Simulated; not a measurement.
# CrN (Pm-3m): settings compared, part 2 of 2

The steps go on from the part before.

### Step 3. Single point, PBEsol+U, non-collinear spin, random start

input.yaml reads:

```yaml
crystal:
  lattice:
    - [2.60647773, 0.0, 0.0]
    - [0.0, 2.60647773, 0.0]
    - [0.0, 0.0, 2.60647773]
  atoms:
    - { symbol: Cr, position: [0.0, 0.0, 0.0], spin: 3.04, spin_axis: [-2.821, -0.104, 1.127] }
    - { symbol: "N", position: [0.5, 0.5, 0.5] }
hamiltonian:
  xc: pbesol
  pseudopotentials: { kind: paw }
  hubbard: { sites: [{ species: Cr, l: d, u_eff: 4.0 }] }
magnetization:
  noncollinear: true
  spin_orbit: false
kpoints:
  mp_grid: { grid: [7, 7, 7] }
scf:
  occupations: { method: gaussian, width: 0.05 }
output:
  forces: true
  stress: true
  eigenvalues: true
```

Potentials or basis: built-in PAW.

On the command line:

```console
> dft run input.yaml --threads 2 --pin off --max-ram 5632MiB --backend cpu --events-out ev --progress --plain --runs-dir out
```

The log of the run:

```text
Warning: RAYON_NUM_THREADS=2 ignored (pool sized by the plan → 2); use --threads N
Cr: projections on atomic orbitals take those of the free atom [Ne] 3s2 3p6 3d5 4s1, of charge +0.00 (hamiltonian.pseudopotentials.projection_atoms); the dataset's partial waves leave at most 7.0e-7 of an orbital's norm unspanned inside its sphere
N: projections on atomic orbitals take those of the free atom [He] 2s2 2p3, of charge +0.00 (hamiltonian.pseudopotentials.projection_atoms); the dataset's partial waves leave at most 9.3e-9 of an orbital's norm unspanned inside its sphere
Engine: dft, aarch64-unknown-linux-gnu
Pseudopotentials: kind: paw
Pseudopotential: Cr, paw, valence charge 14, recommended cutoff 420 eV (normal), Cr.paw
Pseudopotential: N, paw, valence charge 5, recommended cutoff 420 eV (normal), N.paw
[... 105 lines left out ...]
       -0.000000      14.963293      -0.000000
       -0.000000      -0.000000      14.963293
  P = ⅓ Tr σ = 14.9633 GPa (149.633 kbar)
--- Band table (eV; the first three rows and the last of 172) ---
  k-point 0: bands = ["-55.7430", "-52.1765", "-27.0294", "-27.0294", "-27.0294", "-23.5046", "-23.5046", "-23.5046", "-0.2870", "0.1441", "11.1681", "11.1681", "15.6218", "15.6218", "15.6218", "15.9900", "15.9900", "15.9900", "16.5213", "16.5213", "16.5213", "17.8929", "17.8929", "21.6724", "21.6724", "21.6724", "22.4523", "23.4449"]
  k-point 1: bands = ["-55.7348", "-52.1649", "-27.1129", "-27.0223", "-27.0223", "-23.5908", "-23.4963", "-23.4963", "0.0283", "0.4863", "11.0471", "11.2811", "13.9315", "14.8435", "14.8435", "15.4977", "15.4977", "15.7207", "16.0191", "17.7631", "17.7631", "18.0477", "18.9821", "21.7100", "21.8393", "21.8393", "23.4193", "24.2650"]
  k-point 2: bands = ["-55.7258", "-52.1297", "-27.2935", "-27.0061", "-27.0061", "-23.7853", "-23.4776", "-23.4776", "0.8527", "1.3954", "9.8658", "11.3822", "11.5466", "13.7737", "13.7737", "15.2225", "15.2225", "15.6363", "16.0853", "18.4223", "19.0976", "19.0976", "20.6939", "21.7957", "22.2573", "22.2573", "24.8363", "25.6893"]
  k-point 171: bands = ["-55.6957", "-52.0859", "-27.4117", "-27.0681", "-27.0615", "-23.9097", "-23.5384", "-23.5283", "2.0897", "2.5782", "9.0901", "10.1489", "12.0294", "12.5678", "13.9728", "14.0045", "14.7997", "15.3588", "16.6404", "17.7031", "19.2922", "19.8525", "20.9899", "21.3707", "22.3996", "22.7250", "26.9083", "27.8415"]
Occupation matrices written to <dir>
```

occupation_matrices:

```text
[... 32 lines left out ...]
      - [[3.202144538246938e-12, 4.7048258479188575e-14], [-2.388480695988897e-10, -8.874426871843574e-12], [3.2711304359748543e-10, 1.1878771014575687e-11], [1.5039354113336142e-10, 5.908988155783794e-12], [-0.2865035188730568, -0.01056234170960578], [3.3557510872536136e-11, 6.520188850586305e-14], [8.820269077708457e-11, 8.83220400523851e-14], [-2.1420205124963326e-10, 1.397372546400039e-13], [-7.525836329527137e-11, -2.2344123259439095e-13], [0.33819088750016546, 0.0]]
```

Run time: 12 s. Hardware: 2 threads of Arm Neoverse V1, shared host; peak memory 0.47 GiB.

Results:

| Property | Result |
| --- | --- |
| Free energy | -3723.9937 eV |
| Pressure | 15.0 GPa |
| Band gap on the k mesh | none (metal or under the smearing width) |
| Net moment | 3.00 μB per cell |
| Absolute moment | 4.31 μB per cell |

Moments on the atoms (μB; x, y, z):
```
Cr  -2.99 -0.11  1.19
N    0.15  0.01 -0.06
```

Caveat: the magnetic or orbital state may not be the lowest; the pressure holds a Pulay correction of +0.5 GPa for the finite cutoff; a cell with one magnetic atom can't hold antiferromagnetic order, which such compounds often take; the PAW data sets come from PBE, with cores solved anew for the run's functional, which leaves a small shift of forces and pressure. The state reached can hang on the start; a lower one may exist.

### Step 4. Single point, PBEsol+U, collinear spin, ferromagnetic start

input.yaml: that of step 3 with these lines changed.

```diff
@@ -6,3 +6,3 @@
   atoms:
-    - { symbol: Cr, position: [0.0, 0.0, 0.0], spin: 3.04, spin_axis: [-2.821, -0.104, 1.127] }
+    - { symbol: Cr, position: [0.0, 0.0, 0.0], spin: 3.0 }
     - { symbol: "N", position: [0.5, 0.5, 0.5] }
@@ -13,4 +13,3 @@
 magnetization:
-  noncollinear: true
-  spin_orbit: false
+  spin_polarized: true
 kpoints:
```

On the command line:

```console
> dft run input.yaml --threads 2 --pin off --max-ram 5632MiB --backend cpu --events-out ev --progress --plain --runs-dir out
```

Run time: 5.8 s. Hardware: 2 threads of Arm Neoverse V1, shared host; peak memory 0.34 GiB.

The run converged. Its results:

| Quantity | Value |
| --- | --- |
| Free energy | -3723.9937 eV |
| Pressure | 15.0 GPa |
| Band gap on the k mesh | none (metal or under the smearing width) |
| Net moment | 3.00 μB per cell |
| Absolute moment | 4.31 μB per cell |
| Site moments | Cr +3.16; N -0.64 μB |

Levels at points of the mesh, in eV from the Fermi level:
Spin up:
```csv
k point,band 9,band 10,band 11,band 12,band 13,band 14
"(0.00, 0.00, 0.00)",-0.82,-0.82,-0.29,-0.29,-0.29,5.64
```
Spin down:
```tsv
k point	band 4	band 5	band 6	band 7	band 8	band 9	band 10	band 11	band 12	band 13
(0.00, 0.00, 0.00)	-40.32	-17.10	-1.19	-1.19	-1.19	1.08	1.08	4.86	4.86	4.86
```

Eigenvalues of the final occupation matrices:
```tsv
site	spin	trace	eigenvalues
site 1	1	4.18	0.76 0.76 0.76 0.95 0.95
site 1	2	0.53	0.05 0.05 0.14 0.14 0.14
```

Caveat: the magnetic or orbital state may not be the lowest; the pressure holds a Pulay correction of +0.5 GPa for the finite cutoff; a cell with one magnetic atom can't hold antiferromagnetic order, which such compounds often take; the PAW data sets come from PBE, with cores solved anew for the run's functional, which leaves a small shift of forces and pressure. The state reached can hang on the start; a lower one may exist.

### Step 5. Single point, PBEsol+U, collinear spin, random start

input.yaml: that of step 4 with these lines changed.

```diff
@@ -6,3 +6,3 @@
   atoms:
-    - { symbol: Cr, position: [0.0, 0.0, 0.0], spin: 3.0 }
+    - { symbol: Cr, position: [0.0, 0.0, 0.0], spin: 3.37 }
     - { symbol: "N", position: [0.5, 0.5, 0.5] }
@@ -11,3 +11,3 @@
   pseudopotentials: { kind: paw }
-  hubbard: { sites: [{ species: Cr, l: d, u_eff: 4.0 }] }
+  hubbard: { sites: [{ species: Cr, l: d, u_eff: 2.0 }] }
 magnetization:
```

On the command line:

```console
> dft run input.yaml --threads 2 --pin off --max-ram 5632MiB --backend cpu --events-out ev --progress --plain --runs-dir out
```

Run time: 7.8 s. Hardware: 2 threads of Arm Neoverse V1, shared host; peak memory 0.3 GiB.

The run converged. Its results:

```
Free energy            : -3725.2090 eV
Pressure               : -32.3 GPa
Band gap on the k mesh : none (metal or under the smearing width)
Net moment             : 1.29 μB per cell
Absolute moment        : 2.07 μB per cell
Site moments           : Cr +1.50; N -0.39 μB
```

Levels at points of the mesh, in eV from the Fermi level:
Spin up:
| k point | band 6 | band 7 | band 8 | band 9 | band 10 | band 11 | band 12 | band 13 | band 14 | band 15 |
| --- | --- | --- | --- | --- | --- | --- | --- | --- | --- | --- |
| (0.00, 0.00, 0.00) | -3.50 | -3.50 | -0.52 | -0.52 | -0.52 | 0.10 | 0.10 | 0.10 | 5.92 | 16.12 |
Spin down:
```
           k point  band 6  band 7  band 8  band 9  band 10  band 11  band 12  band 13
(0.00, 0.00, 0.00)   -2.09   -2.09   -1.09   -1.09    -1.09     2.83     2.83     2.83
```

Eigenvalues of the final occupation matrices:
```
  site  spin  trace               eigenvalues
site 1     1   3.29  0.64 0.64 0.64 0.68 0.68
site 1     2   1.59  0.20 0.20 0.20 0.49 0.49
```

Caveat: the magnetic or orbital state may not be the lowest; the pressure on the cell as given is tens of GPa; the pressure holds a Pulay correction of +0.5 GPa for the finite cutoff; a cell with one magnetic atom can't hold antiferromagnetic order, which such compounds often take; the PAW data sets come from PBE, with cores solved anew for the run's functional, which leaves a small shift of forces and pressure.

### Step 6. Single point, PBEsol+U, collinear spin, random start

input.yaml reads:

```yaml
crystal:
  lattice:
    - [2.60647773, 0.0, 0.0]
    - [0.0, 2.60647773, 0.0]
    - [0.0, 0.0, 2.60647773]
  atoms:
    - { symbol: Cr, position: [0.0, 0.0, 0.0], spin: 2.34 }
    - { symbol: "N", position: [0.5, 0.5, 0.5] }
hamiltonian:
  xc: pbesol
  pseudopotentials: { kind: paw }
  hubbard: { sites: [{ species: Cr, l: d, u_eff: 4.0 }] }
magnetization:
  spin_polarized: true
kpoints:
  mp_grid: { grid: [7, 7, 7] }
scf:
  occupations: { method: gaussian, width: 0.05 }
output:
  forces: true
  stress: true
  eigenvalues: true
  write_density: true
  write_potential: true
  elf: true
  volumetric_format: npy
```

Potentials or basis: built-in PAW.

On the command line:

```console
> dft run input.yaml --threads 2 --pin off --max-ram 5632MiB --backend cpu --events-out ev --progress --plain --runs-dir out
```

It took 5.8 s on 2 threads of Arm Neoverse V1, shared host; peak memory 0.34 GiB.

The run converged. Its results:

```
Free energy            : -3723.9937 eV
Pressure               : 15.0 GPa
Band gap on the k mesh : none (metal or under the smearing width)
Net moment             : 3.00 μB per cell
Absolute moment        : 4.31 μB per cell
Site moments           : Cr +3.16; N -0.64 μB
```

Levels at points of the mesh, in eV from the Fermi level:
Spin up:
```
           k point  band 8  band 9  band 10  band 11  band 12  band 13  band 14  band 15
(0.00, 0.00, 0.00)   -0.82   -0.82    -0.82    -0.29    -0.29    -0.29     5.64    15.77
```
Spin down:
```
           k point  band 6  band 7  band 8  band 9  band 10  band 11
(0.00, 0.00, 0.00)   -1.19   -1.19   -1.19    1.08     1.08     4.86
```

Eigenvalues of the final occupation matrices:
```tsv
site	spin	trace	eigenvalues
site 1	1	4.18	0.76 0.76 0.76 0.95 0.95
site 1	2	0.53	0.05 0.05 0.14 0.14 0.14
```

Caveat: the magnetic or orbital state may not be the lowest; the pressure holds a Pulay correction of +0.5 GPa for the finite cutoff; a cell with one magnetic atom can't hold antiferromagnetic order, which such compounds often take; the PAW data sets come from PBE, with cores solved anew for the run's functional, which leaves a small shift of forces and pressure.

### Step 7. The runs side by side

| level | spin | U | fixed moment (μB) | cutoff (eV) | gap on the mesh (eV) | pressure (GPa) | moment (μB) |
| --- | --- | --- | --- | --- | --- | --- | --- |
| r2SCAN+U | collinear, ferromagnetic start | Cr d U = 3 eV | 4 | 500 | - | 34.8 | 4.00 |
| PBEsol+U | non-collinear, random start | Cr d U = 4 eV | - | 420 | none | 15.0 | 3.00 |
| PBEsol+U | collinear, ferromagnetic start | Cr d U = 4 eV | - | 420 | none | 15.0 | 3.00 |
| PBEsol+U | collinear, random start | Cr d U = 2 eV | - | 420 | none | -32.3 | 1.29 |
| PBEsol+U | collinear, random start | Cr d U = 4 eV | - | 420 | none | 15.0 | 3.00 |

Alike in all rows: task single point; potentials or basis built-in PAW; cell as given; k mesh 7 × 7 × 7; smearing gaussian 0.05 eV.

Every run on the cell as given and a fine mesh finds a metal. The pressure there spans -32.3 GPa (PBEsol+U) to 34.8 GPa (r2SCAN+U); a positive pressure means that this level wants a larger cell, a negative one a smaller.

Caveats: the magnetic or orbital state may not be the lowest; a cell with one magnetic atom can't hold antiferromagnetic order, which such compounds often take; the PAW data sets come from PBE, with cores solved anew for the run's functional, which leaves a small shift of forces and pressure; the pressure on the cell as given is tens of GPa (some runs); the total moment is fixed, so each spin has its own Fermi level (some runs); the thresholds are loose for stress (some runs).

Absolute energies hang on the potentials; compare differences alone.
